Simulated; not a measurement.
A plane-wave DFT run (scalar-relativistic PAW potentials unless the input names others): input and command.

```yaml
crystal:
  lattice:
    - [3.5813601176, 0.0, 0.0]
    - [-1.7906800588, 3.101548842, 0.0]
    - [0.0, 0.0, 45.5124266174]
  atoms:
    - { symbol: Sn, position: [0.0, 0.0, 0.424210205] }
    - { symbol: S, position: [0.3333333333, 0.6666666667, 0.4596575029] }
    - { symbol: S, position: [0.3333333333, 0.6666666667, 0.3887387607] }
    - { symbol: Sn, position: [0.6666666667, 0.3333333333, 0.575789795] }
    - { symbol: S, position: [0.3333333333, 0.6666666667, 0.6112612393] }
    - { symbol: S, position: [0.3333333333, 0.6666666667, 0.5403424971] }
  periodic: [true, true, false]
basis:
  ecutwfc: "80 eV"
kpoints:
  mp_grid: { grid: [12, 12, 1] }
hamiltonian:
  xc: pbe
  dispersion: d3bj
scf:
  occupations: { method: gaussian, width: 0.02 }
  max_iter: 100
output:
  forces: true
  eigenvalues: true
  stress: true
```

```bash
dft run input.yaml --threads 1 --pin off --max-ram 2560MiB --backend cpu --events-out ev --progress --plain --runs-dir out
```

Abridged log:
```
Pseudopotentials: kind: paw
Pseudopotential: Sn, paw, valence charge 14, recommended cutoff 420 eV (normal)
Pseudopotential: S, paw, valence charge 6, recommended cutoff 420 eV (normal)
Functional definition: PBE
Crystal: 6 atoms, lattice volume = 505.541 Å³
Basis set: ecut = 80 eV, 865 PW (Γ), exchange–correlation on 24×24×270 points (8 copies of the dense FFT grid, shifted against one another)
Bands: 32, of which v1, the nominal top of the filled ones, is band 26 counted from 1 (25 counted from 0)
Symmetry: 12 space group operations
Space group: P-3m1 (ITA 164), of the structure as read, at distance tolerance 8.0e-5 Å
k-points: 19 of 144
Initial density: superposition of atomic densities (neutral atoms: chi_scale 0, normalization atom), corrected by the library's trained network
Initial wavefunctions: pseudopotential atomic-orbital guess
Functional: x = pbe(κ = 0.804, μ = 0.21951497), c = pbe(β = 0.06672455)
SCF iter   1: F=—  HF=-15179.853358 eV  |F-HF|=—  |Δ(HF+E_count)|=         —  Δρ=3.86e-1  dr2=6.90e2  ethr=1.77e-3  ⟨swp⟩=14.5  Hψ=4370  notcnv=0
SCF iter   2: F=—  HF=-14937.338717 eV  |F-HF|=—  |Δ(HF+E_count)|=    2.43e2  Δρ=1.56e-1  dr2=1.23e2  ethr=1.77e-3  ⟨swp⟩=14.3  Hψ=6115  notcnv=0  defer=35
SCF iter   3: F=—  HF=-14903.400607 eV  |F-HF|=—  |Δ(HF+E_count)|=    3.39e1  Δρ=9.64e-2  dr2=1.04e2  ethr=1.77e-3  ⟨swp⟩=10.9  Hψ=4205  notcnv=0  defer=37
SCF iter   4: F=—  HF=-14888.600647 eV  |F-HF|=—  |Δ(HF+E_count)|=    1.48e1  Δρ=6.98e-2  dr2=5.22e1  ethr=1.77e-3  ⟨swp⟩=5.9  Hψ=1859  notcnv=0  defer=34
SCF iter   5: F=—  HF=-14877.746462 eV  |F-HF|=—  |Δ(HF+E_count)|=    1.09e1  Δρ=1.24e-2  dr2=1.99e0  ethr=1.77e-3  ⟨swp⟩=7.6  Hψ=2432  notcnv=0  defer=25
SCF iter   6: F=—  HF=-14877.794160 eV  |F-HF|=—  |Δ(HF+E_count)|=   4.77e-2  Δρ=1.22e-2  dr2=2.14e0  ethr=1.77e-3  ⟨swp⟩=3.2  Hψ=1037  notcnv=0  defer=22
SCF iter   7: F=—  HF=-14877.484766 eV  |F-HF|=—  |Δ(HF+E_count)|=   3.09e-1  Δρ=1.91e-3  dr2=1.23e-1  ethr=1.77e-3  ⟨swp⟩=4.1  Hψ=1353  notcnv=0  defer=23
SCF iter   8: F=—  HF=-14877.472191 eV  |F-HF|=—  |Δ(HF+E_count)|=   1.26e-2  Δρ=9.75e-4  dr2=2.14e-2  ethr=2.37e-4  ⟨swp⟩=4.2  Hψ=1319  notcnv=0  defer=30
   ...
SCF iter  10: F=—  HF=-14877.475708 eV  |F-HF|=—  |Δ(HF+E_count)|=   4.04e-4  Δρ=4.16e-4  dr2=4.78e-3  ethr=1.99e-5  ⟨swp⟩=2.6  Hψ=739  notcnv=0  defer=25
SCF iter  11: F=—  HF=-14877.475627 eV  |F-HF|=—  |Δ(HF+E_count)|=   8.07e-5  Δρ=7.01e-5  dr2=5.87e-5  ethr=9.20e-6  ⟨swp⟩=2.8  Hψ=949  notcnv=0  defer=24
SCF iter  12: F=—  HF=-14877.526065 eV  |F-HF|=—  |Δ(HF+E_count)|=   5.04e-2  Δρ=1.59e-4  dr2=5.27e-4  ethr=1.13e-7  ⟨swp⟩=5.5  Hψ=2077  notcnv=0  defer=23
SCF iter  13: F=—  HF=-14877.526032 eV  |F-HF|=—  |Δ(HF+E_count)|=   3.29e-5  Δρ=5.35e-5  dr2=8.52e-5  ethr=1.13e-7  ⟨swp⟩=2.5  Hψ=1100  notcnv=0  defer=23
SCF iter  14: F=—  HF=-14877.526030 eV  |F-HF|=—  |Δ(HF+E_count)|=   2.92e-6  Δρ=1.94e-5  dr2=2.48e-6  ethr=1.13e-7  ⟨swp⟩=3.5  Hψ=928  notcnv=0  defer=23
SCF iter  15: F=—  HF=-14877.526031 eV  |F-HF|=—  |Δ(HF+E_count)|=   1.74e-6  Δρ=1.00e-5  dr2=7.53e-7  ethr=4.77e-9  ⟨swp⟩=4.9  Hψ=1651  notcnv=0  defer=22
SCF iter  16: F=—  HF=-14877.526031 eV  |F-HF|=—  |Δ(HF+E_count)|=   7.49e-8  Δρ=4.67e-6  dr2=3.26e-7  ethr=1.45e-9  ⟨swp⟩=3.2  Hψ=1251  notcnv=0  defer=22
SCF iter  17: F=-14877.526031 eV  HF=-14877.526031 eV  |F-HF|=5.84e-8  |Δ(HF+E_count)|=   3.37e-8  Δρ=2.45e-6  dr2=6.77e-8  ethr=1.92e-10  ⟨swp⟩=17.2  Hψ=4987  notcnv=0
SCF 1 converged in 17 iterations: F = -14877.526031 eV  dr2 = 6.77e-8
SCF converged after 17 iterations
Free energy (F): -14877.526031 eV
Harris-Foulkes:  -14877.526031 eV  (|F-HF|=5.84e-8)
Internal energy: -14877.521202 eV  (E = F + TS)
E sigma→0 (E₀):  -14877.523617 eV
Entropy (-TS):   -0.004829 eV (-0.805 meV/atom)
Fermi energy:    -12.014831 eV
  E_disp       = -1.563089  (pairwise vdW)
--- Forces (eV/Å), atoms counted from 1 ---
  atom   1  Sn     0.00000000     0.00000000    -0.18891279
  atom   2  S      0.00000000     0.00000000    -2.79077539
  atom   3  S      0.00000000     0.00000000     3.75265309
  atom   4  Sn     0.00000000     0.00000000     0.18891279
  atom   5  S      0.00000000     0.00000000    -3.75265309
  atom   6  S      0.00000000     0.00000000     2.79077539
--- 2D stress c σ (N/m, compression-positive) ---
      -22.454419       0.000000       0.000000
        0.000000     -22.454419       0.000000
        0.000000       0.000000       0.000000
  P = ½ c Tr σ = -22.4544 N/m
```

Q: Find the fault.

A: The fault is a cutoff far too low (basis.ecutwfc: 420 → "80 eV", the first being the value of the sound run). Setting it back cures it. The log, from which this was withheld above, says: «Warning: basis.ecutwfc = 80 eV is below the records' recommended 420 eV, and the density's cutoff is lower with it unless basis.ecutrho_ratio is high enough to keep the records' density cutoff: compare with a run at a higher cutoff» The run converged all the same, with an energy at zero smearing 130.2 eV/atom above the reference's, largest force 3.753 eV/Å, no gap on the mesh, so convergence alone doesn't show that an input is right. A reference run on usual settings, whose relaxation ended at this geometry, converged, and the end of its own relaxation has largest force 0.007 eV/Å, gap on the mesh 0.70 eV.

Time: 7.8 s on 1 thread of AMD EPYC 7R43 64-Core Processor (Zen 3), with other jobs on the host, peak memory 0.36 GiB.